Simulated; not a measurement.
# MnAu4 (I4/m): equation of state

Program: an electronic-structure code. Level of theory: DFT PBE, scalar-relativistic, plane waves, PAW. These are calculated values, not measurements.

## 1. The structure to begin with

It takes space group I4/m (No. 87, tetragonal). The conventional cell has a = 6.561 Å, b = 6.561 Å, c = 4.020 Å, α = 90.00°, β = 90.00°, γ = 90.00°. Mn (site symmetry 4/m) is surrounded by 12 Au at 2.87 to 2.94 Å. Au (site symmetry m) is surrounded by 9 Au at 2.86 to 3.00 Å and 3 Mn at 2.87 to 2.94 Å.

Structure file:

```
CELL_PARAMETERS angstrom
-3.28052 3.28052 2.00980
3.28052 -3.28052 2.00980
3.28052 3.28052 -2.00980
ATOMIC_POSITIONS crystal
Mn 0.00000 0.00000 0.00000
Au 0.60158 0.79492 0.39650
Au 0.79492 0.39842 0.19334
Au 0.20508 0.60158 0.80666
Au 0.39842 0.20508 0.60350
```

An earlier run at PBE left this cell at 17.303 Å³/atom and 0.00 GPa (12×12×12 mesh).

Volume factors to run: 0.980, 1.020, 0.960, 1.040.

## 2. At 0.980 of the relaxed volume

input.yaml reads:

```yaml
crystal:
  lattice:
    - [-3.2584990289, 3.2584990289, 1.9963107104]
    - [3.2584990289, -3.2584990289, 1.9963107104]
    - [3.2584990289, 3.2584990289, -1.9963107104]
  atoms:
    - { symbol: Mn, position: [0.0, 0.0, 0.0], spin: 4.44 }
    - { symbol: Au, position: [0.6015786407, 0.7949175566, 0.3964961973] }
    - { symbol: Au, position: [0.7949175566, 0.3984213593, 0.1933389159] }
    - { symbol: Au, position: [0.2050824434, 0.6015786407, 0.8066610841] }
    - { symbol: Au, position: [0.3984213593, 0.2050824434, 0.6035038026] }
basis:
  ecutwfc: 420
  ecutrho_ratio: 4
kpoints:
  mp_grid: { grid: [12, 12, 12] }
hamiltonian:
  xc: pbe
scf:
  occupations: { method: gaussian, width: 0.05 }
output:
  forces: true
  stress: true
  eigenvalues: true
  populations: true
magnetization:
  spin_polarized: true
relax:
  f_tol: 0.01
  max_steps: 40
  cell: { stress_tol: 0.1, fix: [volume] }
```

Run with:

```sh
$ dft run input.yaml --threads 4 --pin off --max-ram 10240MiB --backend cpu --events-out ev --progress --plain --runs-dir out
```

Q: Estimate wall time and peak memory on 4 threads of Intel Xeon Platinum 8488C (Sapphire Rapids), shared host.

About 54 s, with a peak of 1.7 GiB.
